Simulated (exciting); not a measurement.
# IrRu (P4/mmm) in exciting: settings compared, part 2 of 2

exciting sodium. Earlier steps stand in the parts before.

### Step 3. Real-space fields, LDA-HL (cell strained at random at fixed volume)

The input, input.xml:

```xml
<input>
  <title>IrRu</title>
  <structure speciespath="./" tshift="false">
    <crystal scale="5.163455612">
      <basevect>0.999937402854 0.007103323260 0.008644834805</basevect>
      <basevect>0.007103323260 1.001412305875 -0.000590327189</basevect>
      <basevect>0.012224859955 -0.000835168411 1.452005426333</basevect>
    </crystal>
    <species speciesfile="Ru.xml" rmt="2.3">
      <atom coord="0.000000000000 0.000000000000 0.000000000000"/>
    </species>
    <species speciesfile="Ir.xml" rmt="2.3">
      <atom coord="0.500000000000 0.500000000000 0.500000000000"/>
    </species>
  </structure>
  <groundstate do="fromscratch" ngridk="8 8 6" rgkmax="8" gmaxvr="14" lmaxapw="10" lmaxmat="10" lmaxvr="8" stype="Fermi Dirac" swidth="0.00499791" nempty="18" ValenceRelativity="iora*" epsengy="1e-05" epspot="1e-05" maxscl="60" outputlevel="high">
    <libxc exchange="XC_LDA_X" correlation="XC_LDA_C_HL"/>
  </groundstate>
  <properties>
    <chargedensityplot>
      <plot3d>
        <box grid="14 14 20">
          <origin coord="0 0 0"/>
          <point coord="1 0 0"/>
          <point coord="0 1 0"/>
          <point coord="0 0 1"/>
        </box>
      </plot3d>
    </chargedensityplot>
    <elfplot>
      <plot3d>
        <box grid="14 14 20">
          <origin coord="0 0 0"/>
          <point coord="1 0 0"/>
          <point coord="0 1 0"/>
          <point coord="0 0 1"/>
        </box>
      </plot3d>
    </elfplot>
    <exccplot>
      <plot3d>
        <box grid="14 14 20">
          <origin coord="0 0 0"/>
          <point coord="1 0 0"/>
          <point coord="0 1 0"/>
          <point coord="0 0 1"/>
        </box>
      </plot3d>
    </exccplot>
  </properties>
</input>
```

Potentials or basis: all-electron LAPW+lo, shipped species files, valence relativity iora*.

Started as:

```sh
OMP_NUM_THREADS=1 exciting_smp
```

INFO.OUT:

```text
================================================================================
EXCITING SODIUM started
[... 10 lines left out ...]

 Lattice vectors (cartesian) :
      5.1631323944      0.0366776944      0.0446372208
      0.0366776944      5.1707479907     -0.0030481282
      0.0631225217     -0.0043123550      7.4973655673

 Reciprocal lattice vectors (cartesian) :
      1.2170828309     -0.0086391836     -0.0102519468
     -0.0086391863      1.2152022369      0.0007716992
     -0.0072496836      0.0005454878      0.8381137643

 Unit cell volume                           :     200.1343542676
 Brillouin zone volume                      :       1.2394184614

 Species :    1 (Ru)
     parameters loaded from                 :    Ru.xml
     name                                   :    ruthenium
     nuclear charge                         :     -44.00000000
     electronic charge                      :      44.00000000
     atomic mass                            :  184239.33920000
     muffin-tin radius                      :       2.30000000
     # of radial points in muffin-tin       :     400

     atomic positions (lattice) :
       1 :   0.00000000  0.00000000  0.00000000

 Species :    2 (Ir)
     parameters loaded from                 :    Ir.xml
     name                                   :    iridium
     nuclear charge                         :     -77.00000000
     electronic charge                      :      77.00000000
     atomic mass                            :  350390.15590000
     muffin-tin radius                      :       2.30000000
     # of radial points in muffin-tin       :     450

     atomic positions (lattice) :
       1 :   0.50000000  0.50000000  0.50000000

 Total number of atoms per unit cell        :       2

 Spin treatment                             :    spin-unpolarised

 Number of Bravais lattice symmetries       :       2
 Number of crystal symmetries               :       2

 k-point grid                               :       8    8    6
 Total number of k-points                   :     196
 k-point set is reduced with crystal symmetries

 R^MT_min * |G+k|_max (rgkmax)              :       8.00000000
 Species with R^MT_min                      :       1 (Ru)
 Maximum |G+k| for APW functions            :       3.47826087
 Maximum |G| for potential and density      :      14.00000000
 Polynomial order for pseudochg. density    :       9

 G-vector grid sizes                        :      24    24    36
 Total number of G-vectors                  :    9313

 Maximum angular momentum used for
     APW functions                          :      10
     computing H and O matrix elements      :      10
     potential and density                  :       8
     inner part of muffin-tin               :       2

 Total nuclear charge                       :    -121.00000000
 Total electronic charge                    :     121.00000000
 Total core charge                          :      76.00000000
 Total valence charge                       :      45.00000000

 Effective Wigner radius, r_s               :       0.73363924

 Number of empty states                     :      18
 Total number of valence states             :      41

 Maximum Hamiltonian size                   :     189
 Maximum number of plane-waves              :     150
 Total number of local-orbitals             :      39

 Exchange-correlation type                  :     100
     libxc; exchange: Slater exchange; correlation: Hedin & Lundqvist (see libxc for references)

 Smearing scheme                            :    Fermi-Dirac
 Smearing width                             :       0.00499791

 Using multisecant Broyden potential mixing
[... 6 lines left out ...]
* Groundstate module started                                                   *
********************************************************************************
 Output level for this task is set to high

++++++++++++++++++++++++++++++++++++++++++++++++++++++++++++++++++++++++++++++++
[... 5 lines left out ...]
+ SCF iteration number :    1                                                  +
++++++++++++++++++++++++++++++++++++++++++++++++++++++++++++++++++++++++++++++++
 Total energy                               :    -22356.31793739
 _______________________________________________________________
 Fermi energy                               :         0.53320581
 Kinetic energy                             :     25053.45126575
 Coulomb energy                             :    -46942.51099307
 Exchange energy                            :      -455.61822416
 Correlation energy                         :       -11.63998591
 Sum of eigenvalues                         :    -13631.57387787
 Effective potential energy                 :    -38685.02514362
 Coulomb potential energy                   :    -38065.00940319
 xc potential energy                        :      -620.01574043
 Hartree energy                             :      6977.14536543
 Electron-nuclear energy                    :    -52019.30013405
 Nuclear-nuclear energy                     :     -1900.35622445
 Madelung energy                            :    -27910.00629148
 Core-electron kinetic energy               :         0.00000000

 DOS at Fermi energy (states/Ha/cell)       :        52.58868339

 Electron charges :
     core                                   :        76.00000000
     core leakage                           :         0.00312037
     valence                                :        45.00000000
     interstitial                           :         4.82897043
     charge in muffin-tin spheres :
                  atom     1    Ru          :        41.03498834
                  atom     2    Ir          :        75.13604123
     total charge in muffin-tins            :       116.17102957
     total charge                           :       121.00000000
[... 599 lines left out ...]
 Kinetic energy                             :     25044.70419986
 Coulomb energy                             :    -46951.89672373
 Exchange energy                            :      -456.14692499
 Correlation energy                         :       -11.65204436
 Sum of eigenvalues                         :    -13644.10408679
 Effective potential energy                 :    -38688.80828665
 Coulomb potential energy                   :    -38068.07538600
 xc potential energy                        :      -620.73290065
 Hartree energy                             :      6983.46511328
 Electron-nuclear energy                    :    -52035.00561256
 Nuclear-nuclear energy                     :     -1900.35622445
 Madelung energy                            :    -27917.85903073
 Core-electron kinetic energy               :         0.00000000

 DOS at Fermi energy (states/Ha/cell)       :        54.87291351

 Electron charges :
     core                                   :        76.00000000
     core leakage                           :         0.00295736
     valence                                :        45.00000000
     interstitial                           :         4.45673703
     charge in muffin-tin spheres :
                  atom     1    Ru          :        41.93170659
                  atom     2    Ir          :        74.61155638
     total charge in muffin-tins            :       116.54326297
     total charge                           :       121.00000000

 RMS change in effective potential (target) :  0.750542E-08  ( 0.100000E-04)
 Absolute change in total energy   (target) :  0.195968E-05  ( 0.100000E-04)
 Charge distance                   (target) :  0.141515E-08  ( 0.100000E-04)

++++++++++++++++++++++++++++++++++++++++++++++++++++++++++++++++++++++++++++++++
| Convergency criteria checked for the last 2 iterations                       +
| Convergence targets achieved. Performing final SCF iteration                 +
++++++++++++++++++++++++++++++++++++++++++++++++++++++++++++++++++++++++++++++++
 Total energy                               :    -22374.99149045
 _______________________________________________________________
 Fermi energy                               :         0.46174085
 Kinetic energy                             :     25044.70420095
 Coulomb energy                             :    -46951.89672212
 Exchange energy                            :      -456.14692491
 Correlation energy                         :       -11.65204436
 Sum of eigenvalues                         :    -13644.10408642
 Effective potential energy                 :    -38688.80828737
 Coulomb potential energy                   :    -38068.07538683
 xc potential energy                        :      -620.73290054
 Hartree energy                             :      6983.46511084
 Electron-nuclear energy                    :    -52035.00560851
 Nuclear-nuclear energy                     :     -1900.35622445
 Madelung energy                            :    -27917.85902871
 Core-electron kinetic energy               :         0.00000000

 DOS at Fermi energy (states/Ha/cell)       :        54.87291295

 Electron charges :
     core                                   :        76.00000000
     core leakage                           :         0.00295736
     valence                                :        45.00000000
     interstitial                           :         4.45673706
     charge in muffin-tin spheres :
                  atom     1    Ru          :        41.93170656
                  atom     2    Ir          :        74.61155638
     total charge in muffin-tins            :       116.54326294
     total charge                           :       121.00000000

++++++++++++++++++++++++++++++++++++++++++++++++++++++++++++++++++++++++++++++++
[... 9 lines left out ...]
| EXCITING SODIUM stopped                                                      =
================================================================================
```

Run time: 5.2 min. Hardware: 1 thread of Arm Neoverse V2, shared host; peak memory 0.13 GiB.

Results:

| Item | Value |
| --- | --- |
| Band gap on the k mesh | none (metal or under the smearing width) |
| All electrons inside the program's atomic spheres | Ru 41.93; Ir 74.61 (radii Ru 2.3, Ir 2.3 bohr) |
| Density of states at the Fermi level | 2.02 states/eV per cell |

Levels at points of the mesh, in eV from the Fermi level:
```
           k point  band 18  band 19  band 20  band 21  band 22  band 23  band 24  band 25  band 26  band 27
(0.00, 0.00, 0.00)    -3.14    -2.94    -2.77    -0.80    -0.44     1.18     1.59     1.74     2.19    10.94
(0.50, 0.00, 0.00)    -3.78    -3.69    -3.21    -1.97    -1.33    -0.93    -0.45     3.20     3.50    11.52
(0.00, 0.50, 0.00)    -3.80    -3.69    -3.23    -1.95    -1.31    -0.92    -0.44     3.16     3.47    11.53
(0.50, 0.50, 0.00)    -6.06     1.07     1.20     1.51     1.59     1.72     1.90     2.53     2.82    10.04
(0.00, 0.00, 0.50)    -4.28    -2.64    -1.87    -1.39    -1.35    -0.89    -0.85     0.12     0.50    17.33
(0.50, 0.00, 0.50)    -3.04    -2.90    -2.76    -0.05     0.39     1.02     1.14     1.21     1.35     6.78
(0.00, 0.50, 0.50)    -3.07    -2.86    -2.72    -0.04     0.35     1.02     1.10     1.21     1.36     6.77
(0.50, 0.50, 0.50)    -4.07    -3.56    -3.48    -1.44    -0.72     1.72     1.89     8.30     8.51     8.75
```

The run has no spin-orbit coupling, so splittings on Ir are missing.

### Step 4. For comparison

An earlier run on the cell as given: functional PBEsol; potentials or basis all-electron LAPW+lo, shipped species files, valence relativity iora*; rgkmax 9; k mesh 10 × 10 × 7; occupations fermi-dirac, width 0.05 eV; no spin polarisation.

* Band gap on the k mesh: none (metal or under the smearing width)
* All electrons inside the program's atomic spheres: Ru 41.93; Ir 74.60 (radii Ru 2.3, Ir 2.3 bohr)

### Step 5. Summary

```tsv
task	level	spin	cell	k mesh	smearing	outputlevel	nempty	rgkmax	gap on the mesh (eV)
electric field gradients	PBEsol+TS	SOC, no magnetisation	as given	10 × 10 × 7	methfessel-paxton 0.136 eV	normal	54	9	none
real-space fields	LDA-HL	off	cell strained at random at fixed volume	8 × 8 × 6	fermi-dirac 0.136 eV	high	18	8	none
single point	PBEsol	off	as given	10 × 10 × 7	fermi-dirac 0.05 eV	-	18	9	none
```

Alike in all rows: potentials or basis all-electron LAPW+lo, shipped species files, valence relativity iora*.

Caveats: the field gradient of a metal still moves by tens of percent with the k mesh (some runs); the dispersion energy is computed afterwards and isn't part of the total energy (some runs); EFG.OUT prints the tensor in atomic units and with the sign opposite to the usual one (some runs); the free energy is that total less TS from the occupations (some runs).

Compare energies only between runs with the same functional and basis.
